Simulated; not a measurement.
**Structure relaxation of Zr3Si**

These are results of an electronic-structure code, DFT PBE, scalar-relativistic, plane waves, PAW, not measurements. Cutoff 420 eV, Γ-centred k mesh, Gaussian smearing, no spin polarisation in the final step.

The start puts Zr3Si on the AlF3 structure type (R-3c, No. 167), with Si in place of Al, Zr in place of F, at a guessed volume.

```
CELL_PARAMETERS angstrom
3.06964 1.77226 5.16585
-3.06964 1.77226 5.16585
0.00000 -3.54452 5.16585
ATOMIC_POSITIONS crystal
Zr 0.17750 0.32250 0.75000
Zr 0.75000 0.17750 0.32250
Zr 0.32250 0.75000 0.17750
Zr 0.82250 0.67750 0.25000
Zr 0.25000 0.82250 0.67750
Zr 0.67750 0.25000 0.82250
Si 0.50000 0.50000 0.50000
Si 0.00000 0.00000 0.00000
```

Steps on the 3×3×3 mesh (8 atoms). 10 of 10 steps are shown, and the free energy counts from the last. Trial steps that were taken back and renewals of the plane-wave basis can be among the rows.

```
step  ΔF (meV/atom) V (Å³/atom) P (GPa) largest force component (eV/Å)
   1         1582.2        21.08    44.81                           3.460
   2          754.7        24.08    17.24                           2.368
   3          360.9        25.22     4.75                           1.683
   4          130.3        25.13    -1.34                           1.029
   5            7.9        24.03    -1.88                           0.122
   6            1.9        23.57    -0.41                           0.018
   7            0.9        23.43     0.15                           0.001
   8            0.2        23.43     0.16                           0.002
   9            0.0        23.48    -0.03                           0.006
  10            0.0        23.48    -0.03                           0.006
```

A final relaxation ran on a 6×6×6 mesh. The relaxed crystal, R-3c (No. 167):

Space group R-3c:H (No. 167). a = 6.109 Å, b = 6.109 Å, c = 17.402 Å, α = 90.00°, β = 90.00°, γ = 120.00°
| atom | site | symmetry | x | y | z |
| --- | --- | --- | --- | --- | --- |
| Zr | 18e | .2 | 0.3089 | 0.0000 | 0.2500 |
| Si | 6b | -3. | 0.6667 | 0.3333 | 0.3333 |

```json
{
  "Volume per atom": "23.44 Å³",
  "Density": "5.35 g/cm³",
  "Energy over the elements": "-0.06 eV/atom",
  "Gap on the 6×6×6 mesh": "0 eV (a metal)"
}
```

Formation energies are uncorrected and refer to the elements' standard structures at the same level.

The final run used a 6×6×6 mesh on its 8-atom cell and 0.10 eV smearing. For metals, differences of a few meV/atom aren't resolved.

A structure relaxed within its symmetry needn't be a true minimum.

Cost: 3 runs of about 2.4 core-minutes in all, on Intel Xeon Platinum 8375C (Ice Lake) (shared hosts).